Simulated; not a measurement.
Input

```yaml
crystal:
  lattice:
    - [2.8966050064, 0.0, 0.0]
    - [-1.4483025032, 2.5085335203, 0.0]
    - [0.0, 0.0, 4.6597820347]
  atoms:
    - { symbol: Al, position: [0.3333333333, 0.6666666667, 0.25] }
    - { symbol: Al, position: [0.6666666667, 0.3333333333, 0.75] }
hamiltonian:
  xc: rpbe
  pseudopotentials:
    kind: paw
    paw:
      Al: "pseudopotentials/Al.paw"
basis:
  ecutwfc: 420
  fft_grid_basis: typed
kpoints:
  mp_grid: { grid: [14, 14, 8], shift: [0, 0, 0] }
magnetization:
  spin_polarized: false
scf:
  occupations: { method: fermi_dirac, width: 0.1 }
  lower_state_search: "off"
output:
  stress: true
```

and its output:

```
Engine: dft, x86_64-unknown-linux-gnu
Pseudopotentials: kind: paw
Pseudopotential: Al, paw, valence charge 3, recommended cutoff 420 eV (normal) 
Functional definition: RPBE
  parameter kappa = 0.804
  parameter beta = 0.06672455060314922
  exchange = rpbe_x(kappa = kappa, mu = beta*pi^2/3)
  correlation = pbe_c(beta = beta)
Crystal: 2 atoms, lattice volume = 33.859 Å³
Basis set: ecut = 420 eV, 663 PW (Γ)
Bands: 7, of which v1, the nominal top of the filled ones, is band 3 counted from 1 (2 counted from 0)
Symmetry: 24 space group operations
Space group: P63/mmc (ITA 194), of the structure as read, at distance tolerance 3.2e-5 Å
k-points: 120 of 1568
Non-local potential: Al, projectors of the file, l = 0: 2, l = 1: 2, l = 2: 1
PAW form: soft (Blöchl's): semilocal exchange-correlation on the pseudo side does not see the compensation charge
PAW frozen core: Al, regenerated for the run's functional, and the local potential with it (the file was generated under x = pbe(κ = 0.804, μ = 0.2195149727645171), c = pbe(β = 0.06672455060314922))
PAW one-centre angular grid: Al, 110 points (default); XC on 64 Gauss nodes
Initial density: superposition of atomic densities (neutral atoms: chi_scale 0, normalization atom), corrected by the library's trained network
Initial wavefunctions: pseudopotential atomic-orbital guess
Functional: x = rpbe, c = pbe(β = 0.06672455060314922)
SCF iter   1: F=—  HF=-1080.828743 eV  |F-HF|=—  |Δ(HF+E_count)|=         —  Δρ=2.72e-3  dr2=2.75e-3  ethr=1.77e-3  ⟨swp⟩=5.3  Hψ=6891  notcnv=0
SCF iter   2: F=—  HF=-1080.828317 eV  |F-HF|=—  |Δ(HF+E_count)|=   4.26e-4  Δρ=1.71e-3  dr2=1.11e-3  ethr=4.58e-5  ⟨swp⟩=1.0  Hψ=1800  notcnv=0
SCF iter   3: F=—  HF=-1080.828008 eV  |F-HF|=—  |Δ(HF+E_count)|=   3.10e-4  Δρ=4.53e-5  dr2=4.62e-7  ethr=1.85e-5  ⟨swp⟩=1.2  Hψ=900  notcnv=0
SCF iter   4: F=—  HF=-1080.828007 eV  |F-HF|=—  |Δ(HF+E_count)|=   9.74e-7  Δρ=8.05e-6  dr2=2.24e-8  ethr=7.70e-9  ⟨swp⟩=2.0  Hψ=1214  notcnv=0
iter 5 did not close the SCF: its close was put off for the readings that it lacked (scf_convergence_deferred on its scf_iter line)
SCF iter   5: F=-1080.828007 eV  HF=-1080.828007 eV  |F-HF|=9.09e-13  |Δ(HF+E_count)|=   8.34e-9  Δρ=1.61e-6  dr2=7.17e-10  ethr=3.74e-10  ⟨swp⟩=1.9  Hψ=1138  notcnv=0
SCF iter   6: F=-1080.828007 eV  HF=-1080.828007 eV  |F-HF|=3.18e-12  |Δ(HF+E_count)|=  4.98e-11  Δρ=1.26e-7  dr2=2.23e-12  ethr=1.20e-11  ⟨swp⟩=1.0  Hψ=2377  notcnv=0
SCF 1 converged in 6 iterations: F = -1080.828007 eV  dr2 = 2.23e-12
SCF converged after 6 iterations
Free energy (F): -1080.828007 eV
Harris-Foulkes:  -1080.828007 eV  (|F-HF|=3.18e-12)
Internal energy: -1080.798655 eV  (E = F + TS)
E sigma→0 (E₀):  -1080.813331 eV
Entropy (-TS):   -0.029351 eV (-14.676 meV/atom)
Fermi energy:    7.782850 eV
--- Per-component energies (eV) ---
  E_band       = 20.620345
  E_kinetic    = 44.730475
  E_local      = 19.560626  (includes V_loc(G=0)·N_el)
  E_nonlocal   = 19.928583
  E_hartree    = 0.195702
  E_xc         = -79.349217
  E_vxc        = -57.238296  (∫ρ·V_xc dr)
  E_paw        = -940.065705  (= ΣΔE_a)
  E_vpaw       = -6.752446  (= ΣTr[D̂ρ^β])
  E_aug_tail   = -0.000003  (compensation charges beyond the density's cutoff)
  E_ewald      = -145.764594
  E_core_change = -0.034523  (= ΣΔE_core)
  E_smearing   = -0.029351  (= −TS)
  E_closure    = 0.000000  (closes the sum)
  Σ components = -1080.828007   (vs F -1080.828007, Δ=0.00e0)
--- Stress (GPa, compression-positive) ---
       -0.500819       0.000000       0.000000
        0.000000      -0.500819       0.000000
        0.000000       0.000000       1.187774
  P = ⅓ Tr σ = 0.0620 GPa (0.620 kbar)
```

The RPBE equation of state behind this (2 atoms in its input) needed 1.2 s of wall time on 2 threads (processor not recorded). The program was a development build.
